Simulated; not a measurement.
ThPb3 in the AuCu3-type structure

Level of theory: DFT, r²SCAN, scalar-relativistic, no spin polarisation; plane waves to 500 eV with PAW datasets, 8×8×8 k-mesh, Gaussian smearing of 0.05 eV; PAW files: the program's generated set soft_2.

```
Th Pb
1.0
     4.89422    0.00000    0.00000
     0.00000    4.89422    0.00000
     0.00000    0.00000    4.89422
Th Pb
1 3
Cartesian
  0.0000 0.0000 0.0000
  0.0000 2.4471 2.4471
  2.4471 2.4471 0.0000
  2.4471 0.0000 2.4471
```

The start was a prototype's sites filled with these elements; the Crystallography Open Database holds the compound in this structure.

The run above is the reference. The same cell was run again with other input settings; several of them aren't fit for production, so the rows show the settings' effect and aren't properties of the material.

```tsv
keys changed	outcome	ΔE (meV/atom)	P (GPa)	gap on the mesh (eV)	cell moment (μB)	largest force component (eV/Å)	SCF iterations	rough core-seconds	new warnings
none (reference)	converged	0.0	0.0	metal	–	0.000	–	–	–
hamiltonian.pseudopotentials: {"kind": "paw", "source": "jth"}	refused	–	–	–	–	–	0	0.1	–
scf.occupations.method: "gaussian" → "methfessel_paxton"; scf.occupations.width: 0.05 → 0.1; basis.ecutwfc: 500 → "58.8 Ry"	converged	-0.7	0.0	metal	–	0.000	8	30	–
basis.xc_grid: 1	converged	-0.2	0.0	metal	–	0.000	8	22	–
basis.ecutwfc: 500 → "400 eV"; scf.mixing.preconditioner: "ldos"; hamiltonian.hubbard: {"sites": [{"species": "Th", "l": "f", "u_eff": 4.0}], "double_counting": "fll"}	converged	–	1.7	metal	–	0.000	8	16	cutoff below recommended; filled band counts differ across k points
scf.convergence.dr2_threshold: 1e-09; scf.occupations.method: "gaussian" → "fermi_dirac"; scf.occupations.width: 0.05 → 0.01	converged	0.1	0.0	metal	–	0.000	10	20	stress scf threshold loose
```

ΔE is the energy with the smearing extrapolated to zero. It is left out where the change alters the Hamiltonian or the spin treatment. The varied runs start from atomic densities (corrected by the program's trained start where that serves), with the default search for lower states unless a row changes it.

Problem. What happens with these changes: scf.convergence.dr2_threshold: 1e-06; hamiltonian.hubbard: {"sites": [{"species": "Th", "l": "f", "u_eff": 1.0}], "double_counting": "fll"}?

Solution. outcome converged, P (GPa) 0.4, gap on the mesh (eV) metal, largest force component (eV/Å) 0.000, SCF iterations 8, rough core-seconds 20, new warnings filled band counts differ across k points; force scf threshold loose; stress scf threshold loose.

Problem. What happens with these changes: kpoints.mp_grid.grid: [8, 8, 8] → [10, 10, 10]?

Solution. outcome converged, ΔE (meV/atom) -2.2, P (GPa) 0.0, gap on the mesh (eV) metal, largest force component (eV/Å) 0.000, SCF iterations 8, rough core-seconds 29.

2 further runs (cut off, refused for memory, with changed atoms or starts, or in doubt) are left out.

Of the reference: Scalar-relativistic only: spin–orbit splittings of the heavy atoms' levels are missing.

Hardware for the timed run behind this: 4 threads of Arm Neoverse V2. The host was shared, and the program was a development build.
